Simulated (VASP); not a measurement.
# Mo (Im-3m) in VASP: notebook, part 3 of 3

VASP 6.6.1.

**4. Vibrations by finite differences, PBE**

This run uses another cell than the first one, of 14.71 Å³/atom, 0.944 times its volume.

INCAR

```
SYSTEM = Mo
ALGO = Fast
EDIFF = 1E-8
ENCUT = 520
GGA = PE
IBRION = 6
ISIF = 3
ISMEAR = 0
LASPH = .True.
LCHARG = .False.
LREAL = .False.
LWAVE = .False.
NELM = 100
NFREE = 2
NSW = 1
POTIM = 0.015
PREC = Accurate
SIGMA = 0.1
```

KPOINTS

```
k-points
0
Gamma
  6 6 6
  0 0 0
```

POSCAR

```
Mo                                      
1.0
   -1.5435664676      1.5435664676      1.5435664676
    1.5435664676     -1.5435664676      1.5435664676
    1.5435664676      1.5435664676     -1.5435664676
  Mo            
     1
Direct
     0.0000000000000000    0.0000000000000000    0.0000000000000000
```

Potentials or basis: VASP PAW PBE potentials, release 64 (Mo_sv).

Launch:

```sh
$ cat potpaw_PBE.64/Mo_sv/POTCAR > POTCAR
$ mpirun -np 1 vasp_std > vasp.out
```

OUTCAR:

```text
SYSTEM = Mo
   EDIFF = 1E-8
   ENCUT = 520
   GGA = PE
   IBRION = 6
   ISIF = 3
   ISMEAR = 0
   LASPH = .True.
   LREAL = .False.
   NELM = 100
   NFREE = 2
   NSW = 1
   POTIM = 0.015
   PREC = Accurate

 ion  position               nearest neighbor table
   1  0.000  0.000  0.000-

  LATTYP: Found a body centered cubic cell.
 ALAT       =     3.0871329352

  Lattice vectors:

 A1 = (  -1.5435664676,   1.5435664676,   1.5435664676)
 A2 = (   1.5435664676,  -1.5435664676,   1.5435664676)
 A3 = (   1.5435664676,   1.5435664676,  -1.5435664676)

Analysis of symmetry for initial positions (statically):
=====================================================================
 Subroutine PRICEL returns:
 Original cell was already a primitive cell.

 Routine SETGRP: Setting up the symmetry group for a
 body centered cubic supercell.

 Subroutine GETGRP returns: Found 48 space group operations
 (whereof 48 operations were pure point group operations)
 out of a pool of 48 trial point group operations.

The static configuration has the point symmetry O_h .

Analysis of symmetry for dynamics (positions and initial velocities):
=====================================================================
 Subroutine PRICEL returns:
 Original cell was already a primitive cell.

 Routine SETGRP: Setting up the symmetry group for a
 body centered cubic supercell.

 Subroutine GETGRP returns: Found 48 space group operations
 (whereof 48 operations were pure point group operations)
 out of a pool of 48 trial point group operations.

The dynamic configuration has the point symmetry O_h .

 Subroutine INISYM returns: Found 48 space group operations
 (whereof 48 operations are pure point group operations),
 and found     1 'primitive' translations

----------------------------------------------------------------------------------------

                                     Primitive cell

  volume of cell :      14.7108

  direct lattice vectors                    reciprocal lattice vectors
    -1.543566468  1.543566468  1.543566468     0.000000000  0.323925150  0.323925150
     1.543566468 -1.543566468  1.543566468     0.323925150  0.000000000  0.323925150
     1.543566468  1.543566468 -1.543566468     0.323925150  0.323925150  0.000000000

  length of vectors
     2.673535547  2.673535547  2.673535547     0.458099341  0.458099341  0.458099341

  position of ions in fractional coordinates (direct lattice)
[... 115 lines left out ...]
  ext. energy  EPLUGINS =         0.00000000
  ---------------------------------------------------
  free energy    TOTEN  =       -10.92963251 eV

  energy without entropy =      -10.92960012  energy(sigma->0) =      -10.92961632

------------------------ aborting loop because EDIFF is reached ----------------------------------------

  FORCE on cell =-STRESS in cart. coord.  units (eV):
  Direction    XX          YY          ZZ          XY          YZ          ZX
  --------------------------------------------------------------------------------------
  -------------------------------------------------------------------------------------
  Total        2.0200605      2.0200605      2.0200605     -0.0000000      0.0000000     -0.0000000
  in kB      220.0082471    220.0082471    220.0082471     -0.0000000      0.0000000     -0.0000000
  external PRESSURE =     220.0082471 kB  Pullay stress =       0.0000000 kB
[... 86 lines left out ...]
  FREE ENERGIE OF THE ION-ELECTRON SYSTEM (eV)
  ---------------------------------------------------
  free  energy   TOTEN  =       -10.8918445348 eV

  energy  without entropy=      -10.8917113912  energy(sigma->0) =      -10.89177796

[... ionic steps 4 to 12 ...]

--------------------------------------- Ionic step       13  -------------------------------------------

 number of electron      13.9999997 magnetization

------------------------ aborting loop because EDIFF is reached ----------------------------------------
[... 65 lines left out ...]
--------------------------------------- Ionic step       15  -------------------------------------------

 number of electron      13.9999998 magnetization

 Free energy of the ion-electron system (eV)
  ---------------------------------------------------
  ext. energy  EPLUGINS =         0.00000000
  ---------------------------------------------------
  free energy    TOTEN  =       -10.92963375 eV

  energy without entropy =      -10.92960136  energy(sigma->0) =      -10.92961756

 E-fermi :  13.5441     XC(G=0): -13.7402

 val. band max:       13.3140331911   @ k =   0.1667   0.0000   0.0000
 cond. band min:      13.7876901112   @ k =  -0.3333   0.3333   0.1667
 fundamental gap:      0.4736569201
 Fermi energy:        13.5440874678

 k-point     1 :       0.0000    0.0000    0.0000
  band No.  band energies     occupation
      1     -47.7262      2.00000
      2     -20.8358      2.00000
      3     -20.8358      2.00000
      4     -20.8358      2.00000
      5       6.1719      2.00000
      6      12.0958      2.00000
      7      12.0958      2.00000
      8      12.0958      2.00000
      9      15.3542      0.00000
     10      15.3542      0.00000
     11      28.5145      0.00000
[... 236 lines left out ...]
  FREE ENERGIE OF THE ION-ELECTRON SYSTEM (eV)
  ---------------------------------------------------
  free  energy   TOTEN  =       -10.9296337542 eV

  energy  without entropy=      -10.9296013587  energy(sigma->0) =      -10.92961756

 INTERNAL STRAIN TENSORS FROM STRAINED CELLS
 ============================================

 INTERNAL STRAIN TENSOR FOR ION    1 for displacements in x,y,z  (eV/Angst):
          X           Y           Z          XY          YZ          ZX
  --------------------------------------------------------------------------------
  x    -0.00000    -0.00000    -0.00000     0.00000    -0.00000     0.00000
  y    -0.00000    -0.00000    -0.00000    -0.00000     0.00000     0.00000
  z    -0.00000    -0.00000     0.00000    -0.00000     0.00000     0.00000

 INTERNAL STRAIN TENSORS FROM DISPLACED ATOMS
 ============================================

 INTERNAL STRAIN TENSOR FOR ION    1 for displacements in x,y,z  (eV/Angst):
          X           Y           Z          XY          YZ          ZX
  --------------------------------------------------------------------------------
  x     0.00000     0.00000     0.00000     0.00000     0.00000     0.00000
  y     0.00000     0.00000     0.00000     0.00000     0.00000     0.00000
  z     0.00000     0.00000     0.00000     0.00000     0.00000     0.00000

 Eigenvectors and eigenvalues of the dynamical matrix
 ----------------------------------------------------

   1 f  =    0.000000 THz     0.000000 2PiTHz    0.000000 cm-1     0.000000 meV
             X         Y         Z           dx          dy          dz
      0.000000  0.000000  0.000000     1.000000    0.000000    0.000000

   2 f  =    0.000000 THz     0.000000 2PiTHz    0.000000 cm-1     0.000000 meV
             X         Y         Z           dx          dy          dz
      0.000000  0.000000  0.000000     0.000000    1.000000    0.000000

   3 f  =    0.000000 THz     0.000000 2PiTHz    0.000000 cm-1     0.000000 meV
             X         Y         Z           dx          dy          dz
      0.000000  0.000000  0.000000     0.000000    0.000000    1.000000

--------------------------------------------------------------------------------------------------------

 ELASTIC MODULI CONTR FROM IONIC RELAXATION (kBar)
 Direction    XX          YY          ZZ          XY          YZ          ZX
 --------------------------------------------------------------------------------
 XX           0.0000      0.0000      0.0000      0.0000      0.0000      0.0000
 YY           0.0000      0.0000      0.0000      0.0000      0.0000      0.0000
 ZZ           0.0000      0.0000      0.0000      0.0000      0.0000      0.0000
 XY           0.0000      0.0000      0.0000      0.0000      0.0000      0.0000
 YZ           0.0000      0.0000      0.0000      0.0000      0.0000      0.0000
 ZX           0.0000      0.0000      0.0000      0.0000      0.0000      0.0000
 --------------------------------------------------------------------------------

 TOTAL ELASTIC MODULI (kBar)
 Direction    XX          YY          ZZ          XY          YZ          ZX
 --------------------------------------------------------------------------------
 XX        6802.4539   1607.0486   1607.0486     -0.0000      0.0000     -0.0000
 YY        1607.0486   6802.4539   1607.0486      0.0000      0.0000      0.0000
 ZZ        1607.0486   1607.0486   6802.4539      0.0000      0.0000     -0.0000
 XY          -0.0000      0.0000      0.0000   1422.5707     -0.0000      0.0000
 YZ           0.0000      0.0000      0.0000     -0.0000   1422.5707     -0.0000
 ZX          -0.0000      0.0000     -0.0000      0.0000     -0.0000   1422.5707
 --------------------------------------------------------------------------------
```

It took 46 s on 1 thread of Intel Xeon 6975P-C (Granite Rapids), shared host; peak memory 0.14 GiB.

Results:

```
Elastic constants C11, C12, C44 : 702, 183, 142 GPa
Voigt bulk modulus              : 356 GPa
```

Elastic tensor in Voigt notation (GPa, in the Cartesian axes of the cell as first typed):
```
702 183 183   0   0   0
183 702 183   0   0   0
183 183 702   0   0   0
  0   0   0 142   0   0
  0   0   0   0 142   0
  0   0   0   0   0 142
```

Clamped-ion elastic tensor (GPa):
```
702 183 183   0   0   0
183 702 183   0   0   0
183 183 702   0   0   0
  0   0   0 142   0   0
  0   0   0   0 142   0
  0   0   0   0   0 142
```

Note on the elastic constants: the cell is under a pressure of 22.0 GPa, the mean of the first three numbers on OUTCAR's first "in kB" line. By the convention of its IBRION = 6 tables, VASP leaves the pressure out of the nine constants of the upper-left block (C11, C12, …, C33). The slopes of stress against strain, which give the moduli and decide stability, include it. So 22.0 GPa was added to those nine, and the others, such as C44, are unchanged. That makes C11 702 GPa in place of 680, and the Voigt bulk modulus 356 GPa in place of 334. The table in the OUTCAR excerpt is as VASP printed it.

Caveat: the k mesh is coarse (spacing up to 0.48 Å⁻¹), so the values aren't converged; elastic constants of metals need much finer meshes, so these are rough.
